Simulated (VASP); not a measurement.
GeS in VASP 6.6.1, single-point calculation

INCAR

```
ALGO = Normal
LASPH = .TRUE.
ENCUT = 520
EDIFF = 1E-7
METAGGA = R2SCAN
NBANDS = 17
LWAVE = .FALSE.
ISMEAR = -1
PREC = Accurate
NELM = 120
LCHARG = .FALSE.
NSW = 0
ISIF = 2
IBRION = -1
SIGMA = 0.02
LREAL = .FALSE.
LMAXMIX = 6
```

KPOINTS

```
KPOINTS created by Atomic Simulation Environment
0
Gamma
2 2 2
0 0 0
```

POSCAR

```
Ge S
 1.0000000000000000
     0.0000000000000000    2.7552374059000000    2.7552374059000000
     2.7552374059000000    0.0000000000000000    2.7552374059000000
     2.7552374059000000    2.7552374059000000    0.0000000000000000
 Ge  S
   1   1
Cartesian
  0.0000000000000000  0.0000000000000000  0.0000000000000000
  2.7552374059000000  2.7552374059000000  2.7552374059000000
```

The recommended PBE PAW datasets give the neutral cell 20 valence electrons.

Command

```
mpirun -np 1 vasp_std
```

OSZICAR

```
N       E                     dE             d eps       ncg     rms          rms(c)
DAV:   1     0.105956753824E+03    0.10596E+03   -0.10660E+04   110   0.263E+03
DAV:   2    -0.866322444279E+01   -0.11462E+03   -0.11192E+03   110   0.451E+02
DAV:   3    -0.230562150862E+02   -0.14393E+02   -0.14279E+02   127   0.104E+02
DAV:   4    -0.234853185784E+02   -0.42910E+00   -0.42865E+00   132   0.179E+01
DAV:   5    -0.234916631031E+02   -0.63445E-02   -0.63438E-02   130   0.241E+00    0.641E+00
DAV:   6    -0.200985542320E+02    0.33931E+01   -0.15285E+00   113   0.123E+01    0.660E+00
DAV:   7    -0.201078958872E+02   -0.93417E-02   -0.26023E-01   130   0.310E+00    0.505E+00
DAV:   8    -0.201587206773E+02   -0.50825E-01   -0.25177E-01   121   0.202E+00    0.465E+00
DAV:   9    -0.201172756787E+02    0.41445E-01   -0.90609E-02   113   0.147E+00    0.213E+00
DAV:  10    -0.201148343836E+02    0.24413E-02   -0.26300E-02   121   0.844E-01    0.402E-01
DAV:  11    -0.201160674247E+02   -0.12330E-02   -0.33311E-03   115   0.478E-01    0.972E-02
DAV:  12    -0.201161519715E+02   -0.84547E-04   -0.52485E-04   113   0.148E-01    0.462E-02
DAV:  13    -0.201162122349E+02   -0.60263E-04   -0.38341E-04   122   0.133E-01    0.201E-01
DAV:  14    -0.201161798492E+02    0.32386E-04   -0.18087E-04   112   0.778E-02    0.305E-02
DAV:  15    -0.201161844765E+02   -0.46272E-05   -0.13057E-05   137   0.246E-02    0.111E-02
DAV:  16    -0.201161822544E+02    0.22220E-05   -0.18582E-06   131   0.114E-02    0.642E-03
DAV:  17    -0.201161825695E+02   -0.31508E-06   -0.13872E-07   104   0.316E-03    0.118E-03
DAV:  18    -0.201161826027E+02   -0.33218E-07   -0.98343E-09    54   0.101E-03
   1 F= -.20116183E+02 E0= -.20106021E+02  d E =-.203241E-01
```

From OUTCAR

```
k-points           NKPTS =      3   k-points in BZ     NKDIM =      3   number of bands    NBANDS=     17

   NELECT =      20.0000    total number of electrons

   dimension x,y,z NGX =    30 NGY =   30 NGZ =   30
   dimension x,y,z NGXF=    60 NGYF=   60 NGZF=   60

  energy-cutoff  :      520.00
  volume of cell :       41.83
      direct lattice vectors                 reciprocal lattice vectors
     0.000000000  2.755237406  2.755237406    -0.181472565  0.181472565  0.181472565
     2.755237406  0.000000000  2.755237406     0.181472565 -0.181472565  0.181472565
     2.755237406  2.755237406  0.000000000     0.181472565  0.181472565 -0.181472565

 k-points in reciprocal lattice and weights: KPOINTS created by Atomic Simulation Env
   0.00000000  0.00000000  0.00000000       0.125
   0.50000000  0.00000000  0.00000000       0.500
   0.50000000  0.50000000  0.00000000       0.375

 E-fermi :   5.8005

 k-point     1 :       0.0000    0.0000    0.0000
  band No.  band energies     occupation
      1     -20.9044      2.00000
      2     -20.9044      2.00000
      3     -20.9030      2.00000
      4     -20.9030      2.00000
      5     -20.9029      2.00000
      6      -9.6285      2.00000
      7       0.0935      2.00000
      8       2.9930      2.00000
      9       2.9930      2.00000
     10       2.9930      2.00000
     11       9.9310      0.00000
     12       9.9310      0.00000
     13       9.9310      0.00000
     14      12.0879      0.00000
     15      12.0879      0.00000
     16      12.0880      0.00000
     17      14.2291      0.00000

 k-point     2 :       0.5000    0.0000    0.0000
  band No.  band energies     occupation
      1     -20.9077      2.00000
      2     -20.9076      2.00000
      3     -20.9018      2.00000
      4     -20.8971      2.00000
      5     -20.8971      2.00000
      6      -7.8937      2.00000
      7      -4.3910      2.00000
      8       3.2559      2.00000
      9       3.2559      2.00000
     10       5.7735      1.58875
     11       5.8275      0.41125
     12       6.2991      0.00000
     13       6.2991      0.00000
     14      15.4863      0.00000
     15      17.0359      0.00000
     16      17.2524      0.00000
     17      17.2524      0.00000

 k-point     3 :       0.5000    0.5000    0.0000
  band No.  band energies     occupation
      1     -20.9155      2.00000
      2     -20.9059      2.00000
      3     -20.9008      2.00000
      4     -20.8948      2.00000
      5     -20.8948      2.00000
      6      -7.5628      2.00000
      7      -2.0743      2.00000
      8      -1.0193      2.00000
      9       1.2021      2.00000
     10       1.2021      2.00000
     11       8.8425      0.00000
     12      11.2605      0.00000
     13      11.2605      0.00000
     14      12.2614      0.00000
     15      16.4909      0.00000
     16      19.4585      0.00000
     17      19.4586      0.00000

  Total        2.2860162      2.2860162      2.2860162      0.0000000      0.0000000      0.0000000
  in kB       87.5553753     87.5553753     87.5553753      0.0000000      0.0000000      0.0000000
  external PRESSURE =      87.5553753 kB  Pullay stress =       0.0000000 kB

 POSITION                                       TOTAL-FORCE (eV/Angst)
 -----------------------------------------------------------------------------------
      0.00000      0.00000      0.00000        -0.000000      0.000000      0.000000
      2.75524      2.75524      2.75524         0.000000      0.000000     -0.000000
 -----------------------------------------------------------------------------------
    total drift:                               -0.000000      0.000000      0.000000

  FREE ENERGIE OF THE ION-ELECTRON SYSTEM (eV)
  ---------------------------------------------------
  free  energy   TOTEN  =       -20.1161826027 eV

  energy  without entropy=      -20.0958585120  energy(sigma->0) =      -20.10602056
```

It converged. Results: gap between bands v and c on the k mesh 0.05 eV; least direct gap on the k mesh 0.05 eV; pressure 8.8 GPa. Band v is the last that the valence electrons fill when counted band by band, and c is the next.

These settings aren't sound, so the numbers aren't properties of the crystal.

On sound settings r²SCAN gives a gap of 0.15 eV on its mesh and a pressure of -3.9 GPa for the intended cell.

The run took about 26 s on one core of a shared host (Intel Xeon Platinum 8488C) and held 0.16 GiB at most.
